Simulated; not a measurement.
An input:

```yaml
crystal:
  lattice:
    - [2.8776024038, 0.0, 0.0]
    - [-1.4388012019, 2.4920767837, 0.0]
    - [0.0, 0.0, 4.6361294923]
  atoms:
    - { symbol: Al, position: [0.3333333333, 0.6666666667, 0.25] }
    - { symbol: Al, position: [0.6666666667, 0.3333333333, 0.75] }
hamiltonian:
  xc: pbe
  pseudopotentials:
    kind: paw_fr
    paw:
      Al: "pseudopotentials/Al.paw"
basis:
  ecutwfc: 420
  fft_grid_basis: typed
kpoints:
  mp_grid: { grid: [13, 13, 7], shift: [0, 0, 0] }
magnetization:
  noncollinear: true
  spin_orbit: true
scf:
  occupations: { method: fermi_dirac, width: 0.1 }
```

Terminal output

```
Engine: dft, x86_64-unknown-linux-gnu
Pseudopotentials: kind: paw_fr
Pseudopotential: Al, paw_fr, valence charge 3, recommended cutoff 420 eV (normal) 
Functional definition: PBE
  parameter kappa = 0.804
  parameter beta = 0.06672455060314922
  exchange = pbe_x(kappa = kappa, mu = beta*pi^2/3)
  correlation = pbe_c(beta = beta)
non-collinear run that drives no moment, with spin-orbit: no starting moment large enough to seed its density (crystal.atoms[].spin), no starting occupations that ask for one, no magnetisation constraint and no magnetic field, so the semilocal B_xc is pinned to zero
Crystal: 2 atoms, lattice volume = 33.247 Å³
Basis set: ecut = 420 eV, 639 PW (Γ)
Bands: 14, of which v1, the nominal top of the filled ones, is band 6 counted from 1 (5 counted from 0)
Symmetry: 24 space group operations + 24 with time reversal
Magnetic group: BNS 194.264 (UNI 1494), of the structure as read, at distance tolerance 3.2e-5 Å
k-points: 84 of 1183
Projection manifold: j_resolved (fully-relativistic pseudo-atomic orbitals)
Non-local potential: Al, projectors of the file, l = 0: 2, l = 1: 4, l = 2: 2
PAW form: soft (Blöchl's): semilocal exchange-correlation on the pseudo side does not see the compensation charge
PAW one-centre angular grid: Al, 110 points (default); XC on 64 Gauss nodes
Initial density: superposition of atomic densities (chi_scale 0.1, normalization cell)
Initial wavefunctions: pseudopotential atomic-orbital guess
Functional: x = pbe(κ = 0.804, μ = 0.2195149727645171), c = pbe(β = 0.06672455060314922)
SCF iter   1: F=—  HF=-1075.026343 eV  |F-HF|=—  |Δ(HF+E_count)|=         —  Δρ=2.21e-2  dr2=1.80e-1  dr2_m=0.00e0 (ungated)  ethr=3.10e-3  |M|=0.00e0 ∫|m|=0.00e0 μB  |m|>n=0.0e0 m-floor=0.0e0 τ_xc=0.0e0  β_m=0.30  ⟨swp⟩=7.1  Hψ=5698  notcnv=0  defer=16
SCF iter   2: F=—  HF=-1075.011078 eV  |F-HF|=—  |Δ(HF+E_count)|=   1.53e-2  Δρ=1.77e-2  dr2=1.15e-1  dr2_m=0.00e0 (ungated)  ethr=3.00e-3  |M|=0.00e0 ∫|m|=0.00e0 μB  |m|>n=0.0e0 m-floor=0.0e0 τ_xc=0.0e0  β_m=0.60  ⟨swp⟩=1.0  Hψ=924  notcnv=0  defer=20
SCF iter   3: F=—  HF=-1074.959993 eV  |F-HF|=—  |Δ(HF+E_count)|=   5.11e-2  Δρ=1.49e-3  dr2=8.28e-4  dr2_m=0.00e0 (ungated)  ethr=1.92e-3  |M|=0.00e0 ∫|m|=0.00e0 μB  |m|>n=0.0e0 m-floor=0.0e0 τ_xc=0.0e0  β_m=0.73  ⟨swp⟩=1.3  Hψ=556  notcnv=0  defer=26
SCF iter   4: F=—  HF=-1074.959554 eV  |F-HF|=—  |Δ(HF+E_count)|=   4.38e-4  Δρ=1.02e-4  dr2=2.42e-6  dr2_m=0.00e0 (ungated)  ethr=1.38e-5  |M|=0.00e0 ∫|m|=0.00e0 μB  |m|>n=0.0e0 m-floor=0.0e0 τ_xc=0.0e0  β_m=0.85  ⟨swp⟩=1.7  Hψ=654  notcnv=0  defer=54
SCF iter   5: F=—  HF=-1074.959554 eV  |F-HF|=—  |Δ(HF+E_count)|=   2.38e-7  Δρ=5.33e-6  dr2=4.75e-9  dr2_m=0.00e0 (ungated)  ethr=1.67e-9  |M|=0.00e0 ∫|m|=0.00e0 μB  |m|>n=0.0e0 m-floor=0.0e0 τ_xc=0.0e0  β_m=0.88  ⟨swp⟩=3.0  Hψ=1299  notcnv=0
SCF iter   6: F=-1074.959554 eV  HF=-1074.959554 eV  |F-HF|=1.64e-11  |Δ(HF+E_count)|=   3.40e-9  Δρ=4.46e-7  dr2=3.48e-11  dr2_m=0.00e0 (ungated)  ethr=7.91e-11  |M|=0.00e0 ∫|m|=0.00e0 μB  |m|>n=0.0e0 m-floor=0.0e0 τ_xc=0.0e0  ⟨swp⟩=1.0  Hψ=1624  notcnv=0
SCF 1 converged in 6 iterations: F = -1074.959554 eV  dr2 = 3.48e-11
SCF converged after 6 iterations
Magnetization: |M| = 0.0000 μB,  M = (+0.0000, +0.0000, +0.0000) μB
Absolute magnetization: 0.0000 μB (∫|m|)
  site 0: m = (+0.0000, +0.0000, +0.0000) μB, |m| = 0.0000 μB  (R = 1.18 Å)
  site 1: m = (+0.0000, +0.0000, +0.0000) μB, |m| = 0.0000 μB  (R = 1.18 Å)
Free energy (F): -1074.959554 eV
Harris-Foulkes:  -1074.959554 eV  (|F-HF|=1.64e-11)
Internal energy: -1074.935059 eV  (E = F + TS)
E sigma→0 (E₀):  -1074.947306 eV
Entropy (-TS):   -0.024495 eV (-12.248 meV/atom)
Fermi energy:    7.867206 eV
--- Per-component energies (eV) ---
  E_band       = 20.850751
  E_kinetic    = 45.252798
  E_local      = 19.548414  (includes V_loc(G=0)·N_el)
  E_nonlocal   = 20.734232
  E_hartree    = 0.194022
  E_xc         = -79.363348
  E_vxc        = -57.777447  (∫ρ·V_xc dr)
  E_paw        = -934.646060  (= ΣΔE_a)
  E_vpaw       = -7.295291  (= ΣTr[D̂ρ^β])
  E_aug_tail   = -0.000004  (compensation charges beyond the density's cutoff)
  E_ewald      = -146.655113
  E_smearing   = -0.024495  (= −TS)
  E_closure    = 0.000000  (closes the sum)
  Σ components = -1074.959554   (vs F -1074.959554, Δ=0.00e0)
```

Launched by

```sh
dft run input.yaml --threads 1 --pin off --max-ram 3584MiB --backend cpu --events-out ev --progress --plain --runs-dir out
```

On 1 thread of Intel(R) Xeon(R) Platinum 8259CL CPU @ 2.50GHz (Skylake/Cascade Lake) (shared host) this took about 5.8 s of wall time and 5.7 s of CPU time.
